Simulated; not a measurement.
Zincblende CsBr, relaxed with r2SCAN, was run under altered settings. All numbers are computed, without spin polarisation but where a row says otherwise.

```yaml
crystal:
  lattice:
    - [0.00000, 4.09177, 4.09177]
    - [4.09177, 0.00000, 4.09177]
    - [4.09177, 4.09177, 0.00000]
  atoms:
    - { symbol: Cs, position: [0.00000, 0.00000, 0.00000] }
    - { symbol: Br, position: [0.25000, 0.25000, 0.25000] }
```

The base run's other keys:
```yaml
kpoints:
  mp_grid: { grid: [2, 2, 2] }
hamiltonian:
  xc: hse06
scf:
  occupations: { method: fixed }
  n_extra_bands: 4
```

It takes 11 iterations with 2733 plane waves at 420 eV and 3 k points, and leaves a mean stress of -0.01 GPa. The gap over this mesh is 5.028 eV.

Outcomes, with energy and stress as changes against the base:
```
                                  setting    outcome  ΔF (meV/atom)  Δ mean stress (GPa)  gap on the mesh (eV)  iterations
 PBE hybrid, exx coeff 0.1, omega 0.5 1/Å  converged              –                  0.0                 4.164           9
 PBE hybrid, exx coeff 0.3, omega 0.1 1/Å  converged              –                  0.0                 5.670          11
PBE hybrid, exx coeff 0.75, omega 0.1 1/Å  converged              –                 -0.2                 8.355          18
 PBE hybrid, exx coeff 1.0, omega 0.1 1/Å  converged              –                 -0.2                 9.890          18
  hamiltonian.pseudopotentials: ultrasoft    refused              –                    –                     –           –
                       basis.ecutwfc: 500  converged           -1.3                  0.0                 5.028          12
```
A dash marks a value that wasn't obtained or can't be compared. Stress is positive in compression. The base's mesh is coarse for a hybrid, so its own values aren't converged.

- PBE hybrid, exx coeff 0.1, omega 0.5 1/Å. That is 10 % exact exchange, screened with ω = 0.5 1/Å, against HSE06's 25 % screened at 0.208 1/Å. The mean stress moves by 0.0 GPa and the gap on the mesh by -0.864 eV (to 4.164). Totals of different functionals aren't comparable.
- PBE hybrid, exx coeff 0.3, omega 0.1 1/Å. That is 30 % exact exchange, screened with ω = 0.1 1/Å, against HSE06's 25 % screened at 0.208 1/Å. The mean stress moves by 0.0 GPa and the gap on the mesh by +0.642 eV (to 5.670). Totals of different functionals aren't comparable. The program warns that on this mesh the truncation of the exchange isn't bounded, so part of the change can be an error of the mesh.
- PBE hybrid, exx coeff 0.75, omega 0.1 1/Å. That is 75 % exact exchange, screened with ω = 0.1 1/Å, against HSE06's 25 % screened at 0.208 1/Å. The mean stress moves by -0.2 GPa and the gap on the mesh by +3.327 eV (to 8.355). Totals of different functionals aren't comparable. The program warns that on this mesh the truncation of the exchange isn't bounded, so part of the change can be an error of the mesh.
- PBE hybrid, exx coeff 1.0, omega 0.1 1/Å. That is 100 % exact exchange, screened with ω = 0.1 1/Å, against HSE06's 25 % screened at 0.208 1/Å. The mean stress moves by -0.2 GPa and the gap on the mesh by +4.862 eV (to 9.890). Totals of different functionals aren't comparable. The program warns that on this mesh the truncation of the exchange isn't bounded, so part of the change can be an error of the mesh.
- hamiltonian.pseudopotentials: ultrasoft. The program doesn't start. Error: YAML parse error: line 13 column 29: unknown variant `uspp`, expected one of nc, nc_fr, paw, paw_fr, all_electron

Spin-orbit coupling is left out.

The program warns that its thresholds are loose for a hybrid's stress.

The meshes of the hybrids are coarse, so their gaps aren't converged to the digits shown.

Run times: 6 of the runs behind this (inputs of 2 atoms) took 14 to 27 s of wall time each (median 18 s), on 4 threads (processor not recorded). Among them: HSE06 single point, 19 s. Launch command: `dft run input.yaml --threads 4 --pin off --max-ram 3686MiB --backend cpu --events-out ev --progress --plain --runs-dir out`. The program was a development build.
